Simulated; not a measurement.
LuBiBr6 in 8 trial structures

LuBiBr6 was placed in 8 structures, borrowed from other compounds or built from prototypes, and relaxed with PBEsol and then r2SCAN+rVV10, symmetry kept. Energies are static, from a final single point; gaps are the least over its mesh and special points. Simulated, non-magnetic, generated structures, which need not be known phases.

| start | ends in | volume (Å³/atom) | energy, r2SCAN+rVV10 (meV/atom) | gap, r2SCAN+rVV10 (eV) | shaken (PBEsol) |
| --- | --- | --- | --- | --- | --- |
| LaAlH6 type (No. 166) | R-3m | 30.78 | 597 | 0.90 | falls 539 meV |
| MgZrF6 type (No. 225) | Fm-3m | 42.83 | 159 | 2.78 | falls 108 meV |
| ZrCrF6 type (No. 139) | Fm-3m | 42.82 | 159 | 2.78 | falls 108 meV |
| LiVF6 type (No. 225) | Fm-3m | 42.82 | 159 | 2.78 | falls 108 meV |
| KCrF6 type (No. 148) | R-3 | 35.54 | 29 | 3.47 | returns (8 atoms) |
| MgTiF6 type (No. 148) | R-3 | 31.82 | 0 | 3.25 | returns (8 atoms) |
| TiCuF6 type (No. 2) | R-3 | 31.82 | 0 | 3.25 | returns (8 atoms) |
| TiAlNi6 type (No. 123) | P4/mmm | 25.47 | 810 | metal | falls 647 meV |

Energies count from the lowest cell; the last column tells what a randomly displaced small cell does when relaxed without symmetry, which tests only the distortions that fit it.

Of the symmetric cells the lowest is the one started from TiCuF6 type (No. 2), which ends in R-3 (No. 148), 29 meV an atom below the next (KCrF6 type (No. 148)). With PBEsol some shaken cells land within 15 meV an atom of the lowest symmetric one. Other structures, not tried here, could lie lower.

The start from MgTiF6 type (No. 148) relaxes into the same structure as TiCuF6 type (No. 2). The start from LiVF6 type (No. 225), MgZrF6 type (No. 225) relaxes into the same structure as ZrCrF6 type (No. 139). The cells shaken are PBEsol's, whose volumes can differ from those tabled by ten per cent. The falls are PBEsol's, in meV an atom on the shaken cell's own mesh; a cell that falls isn't a minimum, and its place in the table may change once it distorts.

The cells in order of energy (the first three):
- TiCuF6 type (No. 2): R-3, 31.82 Å³ an atom. Around Lu lie 6 Br at 2.74 Å; around Bi lie 6 Br at 2.87 Å; around Br lie 1 Lu at 2.74 Å and 1 Bi at 2.87 Å.
- KCrF6 type (No. 148): R-3, 35.54 Å³ an atom. Lu is surrounded by 6 Br at 2.75 Å; Bi is surrounded by 6 Br at 2.89 Å; Br is surrounded by 1 Lu at 2.75 Å and 1 Bi at 2.89 Å.
- ZrCrF6 type (No. 139): Fm-3m, 42.82 Å³ an atom. Around Lu lie 6 Br at 2.72 Å; around Bi lie 6 Br at 2.84 Å; around Br lie 1 Lu at 2.72 Å and 1 Bi at 2.84 Å.

The lowest symmetric cell:
```
CELL_PARAMETERS angstrom
6.83391 0.06074 -0.05192
3.36522 5.94718 0.10827
0.01486 3.80212 6.38063
ATOMIC_POSITIONS crystal
Lu 0.50000 0.00000 0.50000
Bi 0.00000 0.00000 0.00000
Br 0.07837 0.18109 0.25528
Br 0.92163 0.81891 0.74472
Br 0.25947 0.17691 0.74474
Br 0.74053 0.82309 0.25526
Br 0.43637 0.48528 0.25524
Br 0.56363 0.51472 0.74476
```

Spin-orbit coupling is left out; in compounds of Pb, Bi, Tl or Hg it can lower a gap by up to about 1 eV, split its edges or invert the bands.

For some runs the program warns that the potential is rough where the density is thin, which bears on the empty states there.

Wall times with 8 atoms in the input: r2SCAN+rVV10 single point (8 runs), 15 to 66 s each; PBEsol relaxation (16 runs), 15 s to 8 min each; r2SCAN+rVV10 relaxation (8 runs), 30 s to 3.1 min each. They ran on 4 threads of various Arm Neoverse and Intel Xeon processors. Launch command: `dft run input.yaml --threads 4 --pin off --max-ram 4608MiB --backend cpu --events-out ev --progress --plain --runs-dir out`. The times give a sense of scale, and aren't a controlled comparison. The hosts were shared, so the times are rough. The program was a development build.
